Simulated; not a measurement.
All numbers below come from DFT PBE, scalar-relativistic, plane waves, PAW, and for the lanthanide a 4f-in-core norm-conserving potential. Each cell gets a short relaxation within its symmetry: 770 eV, a coarse mesh through Γ, smearing of 0.2 eV, at most 16 steps to 0.08 eV/Å and 0.8 GPa. No spin polarisation. Energies are free energies per atom, good to about 0.1 eV/atom between metallic cells, end volumes are rough, and groups of ends are read at 0.1 Å.

Four unrelaxed guesses for ErSi:

A.

```
Er Si
1.0
     4.74875    0.00000    0.00000
     0.00000    2.95068    0.00000
     0.00000    0.00000    5.15082
Er Si
2 2
Direct
  0.25000 0.00000 0.16700
  0.75000 0.00000 0.83300
  0.25000 0.50000 0.66700
  0.75000 0.50000 0.33300
```

B.

```
Er Si
1.0
     3.56945    0.00000    0.00000
    -1.78473    3.09124    0.00000
     0.00000    0.00000    7.26662
Er Si
2 2
Direct
  0.33333 0.66667 0.32070
  0.66667 0.33333 0.82070
  0.00000 0.00000 0.43697
  0.00000 0.00000 0.93697
```

C.

```
Er Si
1.0
     0.00000    4.35721    4.35721
     4.35721    0.00000    4.35721
     4.35721    4.35721    0.00000
Er Si
4 4
Cartesian
  3.3438 3.3438 3.3438
  5.3707 5.3707 3.3438
  5.3707 3.3438 5.3707
  3.3438 5.3707 5.3707
  1.5704 1.5704 1.5704
  2.7868 2.7868 1.5704
  2.7868 1.5704 2.7868
  1.5704 2.7868 2.7868
```

D.

```
Er Si
1.0
     3.49760    0.00000    0.00000
    -1.74880    3.02901    0.00000
     0.00000    0.00000    4.51046
Er Si
1 1
Direct
  0.00000 0.00000 0.00000
  0.00000 0.00000 0.50000
```

Question: One of them relaxes into the lowest structure of the screen. Which, and where do the others end?

Answer: B: its symmetry rises from P6_3mc to P6_3/mmc. Around Er lie 6 Si at 2.90 Å; around Si lie 2 Si at 2.79 Å and 6 Er at 2.90 Å.

```json
{"guess": "A", "start group": "Pmma", "E start (eV/atom)": "0.51", "end group": "Cmmm", "E end (eV/atom)": "0.24", "V start (Å³/atom)": "18.0", "V end (Å³/atom)": "21.1"}
{"guess": "B", "start group": "P6_3mc", "E start (eV/atom)": "2.78", "end group": "P6_3/mmc", "E end (eV/atom)": "0.00", "V start (Å³/atom)": "20.0", "V end (Å³/atom)": "23.4"}
{"guess": "C", "start group": "F-43m", "E start (eV/atom)": "10.05", "end group": "F-43m", "E end (eV/atom)": "1.39", "V start (Å³/atom)": "20.7", "V end (Å³/atom)": "53.6"}
{"guess": "D", "start group": "P6/mmm", "E start (eV/atom)": "2.71", "end group": "P6/mmm", "E end (eV/atom)": "1.24", "V start (Å³/atom)": "23.9", "V end (Å³/atom)": "25.1"}
```

Energies count from the lowest end of the screen. Some structure types and database cells were kept out of the candidates from the start, so a known form may be missing.

The lanthanide is trivalent by construction, without f bands, f moments or other valences.

Run times: 4 of the runs behind this (PBE cell relaxation; inputs of 2 to 8 atoms) took 26 s to 2.5 min of wall time each, on one thread of Arm Neoverse V2. Launch command: `dft run input.yaml --threads 1 --pin off --max-ram 2816MiB --backend cpu --events-out ev --progress --plain --runs-dir out`. The hosts were shared, so the times are rough. The program was a development build.
